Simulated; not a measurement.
**Structures of ScBiO₃: which is lowest?**

Plane-wave DFT with scalar-relativistic PAW potentials, cutoff 420 eV, Γ-centred meshes chosen by cell and gap, Gaussian smearing with energies taken to zero width. Every cell was relaxed (cell and atoms) in a run of its own, within the symmetry of its start. Functional: PBEsol.

Relaxed structures (starts from databases or built by putting these elements on another compound's sites):
A. P4mm, 5 atoms in the computed cell, a = 3.627 Å, c = 5.770 Å; sites (symmetry × multiplicity) Sc 4mm × 1, Bi 4mm × 1, O 2mm. × 2 + 4mm × 1; start: built
B. P6_3/mmc, 10 atoms in the computed cell, a = 5.392 Å, c = 5.146 Å; sites (symmetry × multiplicity) Sc -3m. × 2, Bi -6m2 × 2, O mm2 × 6; start: built
C. Pm-3m, 5 atoms in the computed cell, a = 4.021 Å; sites (symmetry × multiplicity) Sc m-3m × 1, Bi m-3m × 1, O 4/mm.m × 3; start: built
D. R3m, 5 atoms in the computed cell, a = 5.808 Å, c = 7.397 Å; sites (symmetry × multiplicity) Sc 3m × 3, Bi 3m × 3, O .m × 9; start: built

Rank them by energy. Could pressure change the order?

| structure | group | E − E(lowest) (meV/atom) | V (Å³/atom) | gap on mesh (eV) |
| --- | --- | --- | --- | --- |
| D | R3m | 0.0 | 14.41 | 2.79 |
| C | Pm-3m | 279 | 13.01 | 0.78 |
| A | P4mm | 534 | 15.18 | 0.10 |
| B | P6_3/mmc | 565 | 12.96 | 1.02 |

D is lowest, 279 meV/atom under C. C is denser by 1.40 Å³/atom, so pressure favours it: ΔE/ΔV, with ΔE in eV and 1 eV/Å³ = 160.2 GPa, gives about 32 GPa for equal enthalpy if both cells were rigid; at such pressures compression changes ΔV much, so this is a scale only. Other structures may lie lower than all of these, and vibrations aren't counted.

Spin-orbit coupling is left out, which matters for the bands of heavy elements. For Tl, Pb and Bi spin-orbit coupling shifts energies too.

Time and hardware: 4 timed runs behind this (PBEsol cell relaxation; inputs of 5 to 10 atoms) took 12 to 89 s of wall time each, on one thread of Arm Neoverse V1 or Arm Neoverse V2. Launch command: `dft run input.yaml --threads 1 --pin off --max-ram 2560MiB --backend cpu --events-out ev --progress --plain --runs-dir out`. The hosts were shared, so the times are rough. The program was a development build.
